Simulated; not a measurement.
## Trial structures and their relaxed properties

All numbers below come from an electronic-structure code, DFT PBEsol, scalar-relativistic, plane waves, PAW. All cells share a 420 eV cutoff and Γ-centred k meshes spaced at most 0.3 Å⁻¹ (0.19 for metals, 2π included).

Each formula was placed on the sites of the named type and relaxed at zero pressure without lowering the symmetry. No run is spin-polarised. The smearing is 0.1 eV for metals and 0.01 to 0.02 eV otherwise. Energies over the elements count from the elements' standard structures at the same level, with no empirical corrections.

The k mesh leaves about 4 meV/atom of noise in metals.

| formula | started on type | final group | a or a / b (Å) | c (Å) | V (Å³/atom) | E over elements (eV/atom) | gap on mesh (eV) |
| --- | --- | --- | --- | --- | --- | --- | --- |
| Y | trigonal selenium | Im-3m | 3.97 | 3.97 | 31.3 | 0.13 | 0.00 |
| Y | alpha-gallium | Fmmm | 3.63 / 5.69 | 12.25 | 31.7 | 0.20 | 0.00 |
| Y | simple hexagonal | P6/mmm | 3.36 | 3.24 | 31.7 | 0.45 | 0.00 |
| Y | alpha-mercury | Fm-3m | 4.98 | 4.98 | 30.8 | 0.02 | 0.00 |
| Y | beta-tungsten (A15) | Pm-3n | 6.35 | 6.35 | 31.9 | 0.26 | 0.00 |
| Y | beta-tin | I4_1/amd | 6.08 | 3.36 | 31.0 | 0.45 | 0.00 |

Run times: 7 timed runs behind this took 1.7 s to 2.2 min of wall time each (median 33 s), on 1 to 4 threads (processor not recorded). The program was a development build.
